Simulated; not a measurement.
Theory: DFT PBE, scalar-relativistic, plane waves, PAW. All cells share a 420 eV cutoff and Γ-centred k meshes spaced about 0.3 Å⁻¹ or finer (0.25 for metals, 2π included). No spin polarisation.

These relaxed cells of Na4ICl3 both derive from the rock-salt structure, more or less distorted, and differ in how I and Cl are arranged on its sites.

Cell 1.

```cif
data_structure
_symmetry_space_group_name_H-M 'I4/mmm'
_symmetry_Int_Tables_number 139
_cell_length_a 5.9885
_cell_length_b 5.9885
_cell_length_c 11.7698
_cell_angle_alpha 90.000
_cell_angle_beta 90.000
_cell_angle_gamma 90.000
_cell_volume 422.09
loop_
_atom_site_label
_atom_site_type_symbol
_atom_site_symmetry_multiplicity
_atom_site_Wyckoff_symbol
_atom_site_fract_x
_atom_site_fract_y
_atom_site_fract_z
_atom_site_occupancy
Na1 Na 4 c 0.50000 0.00000 0.00000 1
Na2 Na 4 e 0.00000 0.00000 0.26697 1
I1 I 2 a 0.00000 0.00000 0.00000 1
Cl1 Cl 2 b 0.50000 0.50000 0.00000 1
Cl2 Cl 4 d 0.00000 0.50000 0.25000 1
```

Cell 2.

```cif
data_structure
_symmetry_space_group_name_H-M 'Cmmm'
_symmetry_Int_Tables_number 65
_cell_length_a 8.3923
_cell_length_b 11.8442
_cell_length_c 4.1993
_cell_angle_alpha 90.000
_cell_angle_beta 90.000
_cell_angle_gamma 90.000
_cell_volume 417.41
loop_
_atom_site_label
_atom_site_type_symbol
_atom_site_symmetry_multiplicity
_atom_site_Wyckoff_symbol
_atom_site_fract_x
_atom_site_fract_y
_atom_site_fract_z
_atom_site_occupancy
Na1 Na 4 i 0.50000 0.25995 0.00000 1
Na2 Na 4 h 0.77070 0.00000 0.50000 1
I1 I 2 b 0.50000 0.00000 0.00000 1
Cl1 Cl 4 f 0.25000 0.75000 0.50000 1
Cl2 Cl 2 a 0.00000 0.00000 0.00000 1
```

Q: Which of the two orders is favoured, and by what margin per atom?

A: Cell 2 (Cmmm) is lower; cell 1 (I4/mmm) lies 7 meV/atom higher. Cell 2, 26.1 Å³/atom, gap 3.50 eV on its mesh: Na on a site of symmetry m2m has 5 Cl at 2.84–2.97 Å and 1 I at 3.08 Å; around Na on a site of symmetry 2mm lie 4 Cl at 2.85–2.97 Å and 2 I at 3.09 Å; I has 6 Na at 3.08–3.09 Å; Cl on a site of symmetry 2/m has 6 Na at 2.97 Å; 1 more site not described. Cell 1, 26.4 Å³/atom, gap 4.36 eV on its mesh: around Na on a site of symmetry mmm lie 4 Cl at 2.94–2.99 Å and 2 I at 2.99 Å; Na on a site of symmetry 4mm is surrounded by 1 Cl at 2.74 Å, 4 Cl at 3.00 Å and 1 I at 3.14 Å; I has 6 Na at 2.99–3.14 Å; Cl on a site of symmetry 4/mmm is surrounded by 2 Na at 2.74 Å and 4 Na at 2.99 Å; 1 more site not described.

These runs have no spin–orbit coupling, which can matter for I. Kohn–Sham gaps at this level usually fall short of measured ones. The missing spin–orbit coupling can work the other way here. With atoms moved at random, cell 1 and cell 2 came back. Other orderings may lie lower.

Wall time of the runs, where recorded: PBE cell relaxation (2 runs, 8 atoms), 2.4 to 2.7 min each on one thread; PBE phonon run, 26 min on 3 threads. They ran on AMD EPYC (Zen 3). Launch command of the longest: `dft run input.yaml --threads 3 --pin off --max-ram 7680MiB --backend cpu --events-out ev --progress --plain --runs-dir out`. This isn't a like-for-like benchmark. The hosts were shared with other jobs. The program was a development build.
